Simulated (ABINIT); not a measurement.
# MnRh (F-43m) in ABINIT: reference runs

How does MnRh come out in PBE? The cell is run as given.

All numbers are computed with ABINIT 10.8.3 (patched build); they aren't measurements. Logs are shortened: lines on timing, memory, paths and dates and some standing lists are left out, and cuts for length are marked. The log counts tension as positive stress, the text compression.

**1. The crystal as given**

Symmetry: F-43m, No. 216, cubic system. Conventional cell: a = 4.504 Å, b = 4.504 Å, c = 4.504 Å, α = 90.00°, β = 90.00°, γ = 90.00°. Around Mn (site symmetry -43m) lie 4 Rh at 1.95 Å. Rh (site symmetry -43m) is surrounded by 4 Mn at 1.95 Å.

The cell was built by a generator and needn't be a form met in nature.

**2. Single point, PBE, collinear spin, ferromagnetic start**

run.abi

```
pp_dirpath "./"
pseudos "Mn.GGA_PBE-JTH.xml, Rh.GGA_PBE-JTH.xml"

acell 3*1.0
rprim
     0.0000000000     4.2557998788     4.2557998788
     4.2557998788     0.0000000000     4.2557998788
     4.2557998788     4.2557998788     0.0000000000
ntypat 2
znucl 25 45
natom 2
typat 1 2
xred
     0.0000000000     0.0000000000     0.0000000000
     0.7500000000     0.7500000000     0.7500000000

ecut 26.0
pawecutdg 48.0
pawxcdev 0
pawovlp 30

kptopt 1
ngkpt 10 10 10
nshiftk 1
shiftk 0.0 0.0 0.0

ixc 11

nband 22
occopt 3
tsmear 0.05 eV

nsppol 2
spinat
     0.0000000000     0.0000000000     4.0000000000
     0.0000000000     0.0000000000     0.6000000000

nstep 100
tolvrs 1.0e-9

iomode 3
prtwf 0
prteig 0
prtebands 0
enunit 1
prtden 1
prtvha 1
prtvclmb 1
prtpot 1
```

Potentials or basis: JTH PAW PBE v2.0.

On the command line:

```
abinit run.abi > log 2>&1
```

run.abo:

```text
.Version 10.8.3 of ABINIT
 Symmetries : space group F-4 3 m (#216); Bravais cF (face-center cubic)
================================================================================
 Values of the parameters that define the memory need of the present run
     intxc =       0    ionmov =       0      iscf =      17    lmnmax =      18
     lnmax =       6     mgfft =      30  mpssoang =       3    mqgrid =    3001
     natom =       2  nloc_mem =       2    nspden =       2   nspinor =       1
    nsppol =       2      nsym =      24    n1xccc =       1    ntypat =       2
    occopt =       3   xclevel =       2
       mpw =         990          nfft =       27000          nkpt =          47
 PAW method is used; the additional fine FFT grid is defined by:
   mgfftf=        40    nfftf =     64000
================================================================================
================================================================================

--------------------------------------------------------------------------------
------------- Echo of variables that govern the present computation ------------
--------------------------------------------------------------------------------
 -outvars: echo values of preprocessed input variables --------
            acell      1.0000000000E+00  1.0000000000E+00  1.0000000000E+00 Bohr
              amu      5.49380500E+01  1.02905500E+02
             ecut      2.60000000E+01 Hartree
           enunit           1
              ixc          11
         kptrlatt       10    0    0      0   10    0      0    0   10
          kptrlen      6.01860991E+01
            natom           2
            nband          22
            ngfft          30      30      30
          ngfftdg          40      40      40
             nkpt          47
           nspden           2
           nsppol           2
            nstep         100
             nsym          24
           ntypat           2
           occopt           3
        pawecutdg      4.80000000E+01 Hartree
          pawovlp      3.0000000000E+01
         pawxcdev           0
        prtebands           0
           prteig           0
           prtpot           1
         prtvclmb           1
           prtvha           1
            prtwf           0
            rprim      0.0000000000E+00  4.2557998788E+00  4.2557998788E+00
                       4.2557998788E+00  0.0000000000E+00  4.2557998788E+00
                       4.2557998788E+00  4.2557998788E+00  0.0000000000E+00
          spgroup         216
           spinat      0.0000000000E+00  0.0000000000E+00  4.0000000000E+00
                       0.0000000000E+00  0.0000000000E+00  6.0000000000E-01
           tolvrs      1.00000000E-09
           tsmear      1.83746611E-03 Hartree
            typat      1  2
           useylm           1
           xangst      0.0000000000E+00  0.0000000000E+00  0.0000000000E+00
                       3.3781084627E+00  3.3781084627E+00  3.3781084627E+00
            xcart      0.0000000000E+00  0.0000000000E+00  0.0000000000E+00
                       6.3836998182E+00  6.3836998182E+00  6.3836998182E+00
             xred      0.0000000000E+00  0.0000000000E+00  0.0000000000E+00
                       7.5000000000E-01  7.5000000000E-01  7.5000000000E-01
            znucl       25.00000   45.00000

================================================================================

 chkinp: Checking input parameters for consistency.

================================================================================
== DATASET  1 ==================================================================

--- !DatasetInfo
iteration_state: {dtset: 1, }
dimensions: {natom: 2, nkpt: 47, mband: 22, nsppol: 2, nspinor: 1, nspden: 2, mpw: 990, }
cutoff_energies: {ecut:  26.0, pawecutdg:  48.0, }
electrons: {nelect:   3.20000000E+01, charge:   0.00000000E+00, occopt:   3.00000000E+00, tsmear:   1.83746611E-03, }
meta: {optdriver: 0, ionmov: 0, optcell: 0, iscf: 17, paral_kgb: 0, }
...

 Exchange-correlation functional for the present dataset will be:
  GGA: Perdew-Burke-Ernzerhof functional - ixc=11
  J.P.Perdew, K.Burke, M.Ernzerhof, PRL 77, 3865 (1996)

 Real(R)+Recip(G) space primitive vectors, cartesian coordinates (Bohr,Bohr^-1):
 R(1)=  0.0000000  4.2557999  4.2557999  G(1)= -0.1174867  0.1174867  0.1174867
 R(2)=  4.2557999  0.0000000  4.2557999  G(2)=  0.1174867 -0.1174867  0.1174867
 R(3)=  4.2557999  4.2557999  0.0000000  G(3)=  0.1174867  0.1174867 -0.1174867
 Unit cell volume ucvol=  1.5416067E+02 bohr^3
[... 77 lines left out ...]
lattice_volume:   1.5416067E+02
convergence: {deltae: -1.080E-11, res2:  7.144E-10, residm:  1.368E-04, diffor: null, }
etotal    :  -2.15985322E+02
entropy   :   0.00000000E+00
fermie    :   5.79200398E-01
cartesian_stress_tensor: # hartree/bohr^3
- [ -6.12584148E-03,   0.00000000E+00,   0.00000000E+00, ]
- [  0.00000000E+00,  -6.12584148E-03,   0.00000000E+00, ]
- [  0.00000000E+00,   0.00000000E+00,  -6.12584148E-03, ]
pressure_GPa:   1.8023E+02
xred      :
- [  0.0000E+00,   0.0000E+00,   0.0000E+00, Mn]
- [  7.5000E-01,   7.5000E-01,   7.5000E-01, Rh]
cartesian_forces: # hartree/bohr
- [ -0.00000000E+00,  -0.00000000E+00,  -0.00000000E+00, ]
- [ -0.00000000E+00,  -0.00000000E+00,  -0.00000000E+00, ]
force_length_stats: {min:   0.00000000E+00, max:   0.00000000E+00, mean:   0.00000000E+00, }
...

 Integrated electronic and magnetization densities in atomic spheres:
 ------------------------------------------------------------------------------------------------------------
 Radius=ratsph(iatom), smearing ratsm=  0.0000. Diff(up-dn)=approximate z local magnetic moment.
    Atom    Radius    up_density   dn_density  Total(up+dn)  Diff(up-dn)
    1 Mn   2.11192     7.216301     7.216297     14.432598     0.000004
    2 Rh   2.21251     7.863125     7.863126     15.726251    -0.000001
 ------------------------------------------------------------------------------------------------------------
  Sum:                15.079426    15.079423     30.158849     0.000003
 Total magnetization (from the atomic spheres):                0.000003
 Total magnetization (exact up - dn):                          0.000004

================================================================================

 ----iterations are completed or convergence reached----

 Mean square residual over all n,k,spin=   92.304E-09; max=  13.681E-05
 reduced coordinates (array xred) for    2 atoms
       0.000000000000      0.000000000000      0.000000000000
       0.750000000000      0.750000000000      0.750000000000
 rms dE/dt=  0.0000E+00; max dE/dt=  0.0000E+00; dE/dt below (all hartree)
    1       0.000000000000      0.000000000000      0.000000000000
    2       0.000000000000      0.000000000000      0.000000000000

 cartesian coordinates (angstrom) at end:
    1      0.00000000000000     0.00000000000000     0.00000000000000
    2      3.37810846274532     3.37810846274532     3.37810846274532

 cartesian forces (hartree/bohr) at end:
    1     -0.00000000000000    -0.00000000000000    -0.00000000000000
    2     -0.00000000000000    -0.00000000000000    -0.00000000000000
 frms,max,avg= 0.0000000E+00 0.0000000E+00   0.000E+00  0.000E+00  0.000E+00 h/b

 cartesian forces (eV/Angstrom) at end:
    1     -0.00000000000000    -0.00000000000000    -0.00000000000000
    2     -0.00000000000000    -0.00000000000000    -0.00000000000000
 frms,max,avg= 0.0000000E+00 0.0000000E+00   0.000E+00  0.000E+00  0.000E+00 e/A
 length scales=  1.000000000000  1.000000000000  1.000000000000 bohr
              =  0.529177210544  0.529177210544  0.529177210544 angstroms
 Fermi (or HOMO) energy (eV) =  15.76085   Average Vxc (eV)= -13.29284
 Eigenvalues (   eV  ) for nkpt=  47  k points, SPIN UP:
 kpt#   1, nband= 22, wtk=  0.00100, kpt=  0.0000  0.0000  0.0000 (reduced coord)
 -64.98009  -62.98946  -33.54050  -33.54050  -33.54050  -31.47048  -31.47048  -31.47048
   7.35368    9.45906    9.45906   10.57446   10.57446   10.57446   15.31041   15.31041
  15.31041   18.43082   18.43082   30.86491   31.12517   31.12517
 prteigrs : prtvol=0 or 1, do not print more k-points.

 Eigenvalues (   eV  ) for nkpt=  47  k points, SPIN DOWN:
 kpt#   1, nband= 22, wtk=  0.00100, kpt=  0.0000  0.0000  0.0000 (reduced coord)
 -64.98009  -62.98946  -33.54050  -33.54050  -33.54050  -31.47048  -31.47048  -31.47048
   7.35368    9.45906    9.45906   10.57446   10.57446   10.57446   15.31041   15.31041
  15.31041   18.43082   18.43082   30.86503   31.12518   31.12518
 prteigrs : prtvol=0 or 1, do not print more k-points.

--- !EnergyTerms
iteration_state     : {dtset: 1, }
comment             : Components of total free energy in Hartree
kinetic             :  2.92313943084477E+01
hartree             :  4.61639848068613E+01
xc                  : -9.21111134096285E+00
Ewald energy        : -1.62461025516348E+02
psp_core            :  1.07648578763353E+01
local_psp           : -1.42852736898744E+02
PAW spherical_terms :  1.23797840291194E+01
internal            : -2.15984852735291E+02
'-kT*entropy'       : -4.83529550137345E-04
total_energy        : -2.15985336264841E+02
total_energy_eV     : -5.87726040857068E+03
...

--- !EnergyTermsDC
iteration_state     : {dtset: 1, }
comment             : '"Double-counting" decomposition of free energy'
band_energy         : -1.69778338998272E+01
Ewald energy        : -1.62461025516348E+02
psp_core            :  1.07648578763353E+01
xc_dc               : -4.33481645301242E+01
PAW spherical_terms : -3.96267248177638E+00
internal            : -2.15984838551741E+02
'-kT*entropy'       : -4.83529550137345E-04
total_energy_dc     : -2.15985322081291E+02
total_energy_dc_eV  : -5.87726002261661E+03
...

--- !EnergyTermsWithPAWCore
iteration_state     : {dtset: 1, }
comment             : 'Components of total free energy, including PAW core contributions'
Total energy        : -5.94276770509449E+03
Total energy DC     : -5.94276769091094E+03
Total energy (eV)   : -1.61710947393468E+05
Total energy DC (eV): -1.61710947007514E+05
...

 Cartesian components of stress tensor (hartree/bohr^3)
  sigma(1 1)= -6.12584148E-03  sigma(3 2)=  0.00000000E+00
  sigma(2 2)= -6.12584148E-03  sigma(3 1)=  0.00000000E+00
  sigma(3 3)= -6.12584148E-03  sigma(2 1)=  0.00000000E+00

-Cartesian components of stress tensor (GPa)         [Pressure=  1.8023E+02 GPa]
- sigma(1 1)= -1.80228479E+02  sigma(3 2)=  0.00000000E+00
- sigma(2 2)= -1.80228479E+02  sigma(3 1)=  0.00000000E+00
- sigma(3 3)= -1.80228479E+02  sigma(2 1)=  0.00000000E+00

== END DATASET(S) ==============================================================
================================================================================

 -outvars: echo values of variables after computation  --------
            acell      1.0000000000E+00  1.0000000000E+00  1.0000000000E+00 Bohr
           etotal     -2.1598532208E+02
            fcart     -0.0000000000E+00 -0.0000000000E+00 -0.0000000000E+00
                      -0.0000000000E+00 -0.0000000000E+00 -0.0000000000E+00
            rprim      0.0000000000E+00  4.2557998788E+00  4.2557998788E+00
                       4.2557998788E+00  0.0000000000E+00  4.2557998788E+00
                       4.2557998788E+00  4.2557998788E+00  0.0000000000E+00
           strten     -6.1258414763E-03 -6.1258414763E-03 -6.1258414763E-03
                       0.0000000000E+00  0.0000000000E+00  0.0000000000E+00
           xangst      0.0000000000E+00  0.0000000000E+00  0.0000000000E+00
                       3.3781084627E+00  3.3781084627E+00  3.3781084627E+00
             xred      0.0000000000E+00  0.0000000000E+00  0.0000000000E+00
                       7.5000000000E-01  7.5000000000E-01  7.5000000000E-01
 Calculation completed.
```

It took 2 min on 1 thread of Arm Neoverse V1, shared host; peak memory 0.19 GiB.

Results:

* Free energy: -5877.2600 eV
* Pressure: 180.2 GPa
* Band gap on the k mesh: none (metal or under the smearing width)
* Net moment: 0.00 μB per cell

Caveat: the starting moments collapsed, and a magnetic state may lie lower; the pressure on the cell as given is tens of GPa; small starting moments can end in a higher magnetic state in this program; the atomic spheres overlap.

(Part 1 of 2 ends here.)
